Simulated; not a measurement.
# Ca started on a Ga site in wurtzite GaN, 96 atoms, charge −2

All numbers come from an electronic-structure code (PAW, plane waves, no spin–orbit coupling) at the single k point (¼, ¼, ¼) without its symmetry partners. The atoms were relaxed with PBEsol in a fixed cell; other functionals are single points on those atoms unless said otherwise. The valence top and gap of the host come from its small cell on a dense mesh, with the band extrema sought between the mesh points, lined up by the mean potential, PBEsol gap 1.87 eV, r²SCAN gap 2.35 eV. The charge correction uses an assumed dielectric constant of 9.5.

Cell: a = 9.548 Å, b = 11.025 Å, c = 10.371 Å, α = 90.00°, β = 90.00°, γ = 90.00°.

Nearest atoms after relaxation, from the placed atom (for vacancies from the middle of the vacant sites): N at 2.20 Å, N at 2.20 Å, N at 2.21 Å, N at 2.23 Å, N at 3.15 Å, Ga at 3.18 Å, Ga at 3.19 Å, Ga at 3.19 Å.

Chemical potentials μ are those of reference phases of the elements at zero temperature by the same functional (the usual solids, diamond for C, grey Sn, and the molecules H2, N2, O2, F2, Cl2, Br2 and S8).

```csv
functional,E(defect) − E(host) − Σ nμ + q·E_VBM (eV),monopole (eV),alignment (eV),formation energy at E_F = VBM (eV),moment (μB),"wall time, shared host"
PBEsol,4.93,0.83,-0.13,5.63,0.0,55 s on NVIDIA H100 (relaxation)
r²SCAN,5.62,0.83,-0.13,6.32,0.6,28 s on NVIDIA H100
```

r²SCAN one-electron levels near the gap (the ten most localised at most), from the host's valence top, not corrected for the charge's images:

```csv
level (eV),spin,filling,atoms sharing it,element of the atom with most weight
-0.28,up,1.00,33.6,spread
-0.27,down,1.00,33.8,spread
-0.20,up,1.00,21.5,N
-0.19,down,1.00,21.4,N
-0.09,up,1.00,15.2,N
-0.08,down,1.00,15.3,N
0.08,up,1.00,9.0,N
0.09,down,1.00,9.0,N
```

The charge may sit partly in a band of the host, at the cell's one k point and not at the band edge; then the formation energy is too high and the charge correction doesn't apply as it stands.

All elements are taken at their own reference at once; growth conditions shift these energies, within the limits that competing phases set.

One k point and a cell of this size can leave errors of several tenths of an eV in such numbers.

Calcium has one valence electron fewer than gallium, so a single negative charge already completes the nitrogen 2p valence shell around it. The second added electron has no acceptor state left to fill and most likely enters the conduction band, which has mainly Ga 4s and N s character at its bottom. The state is thus better read as ionised Ca plus a band electron than as a doubly charged acceptor. The r²SCAN moment of 0.6 μB fits this picture, since a localised unpaired electron would give a whole-number spin. The higher r²SCAN formation energy probably reflects in part its wider gap, which lifts that electron further above the valence top.

The four closest Ca–N distances, 2.20 to 2.23 Å, are clearly longer than the Ga–N bonds of the host, as expected for the larger divalent ion pushing its neighbours outward. This size mismatch probably adds a strain cost to the substitution. The acceptor's ionisation energy doesn't follow from this charge state alone, as it requires the neutral and singly negative states.
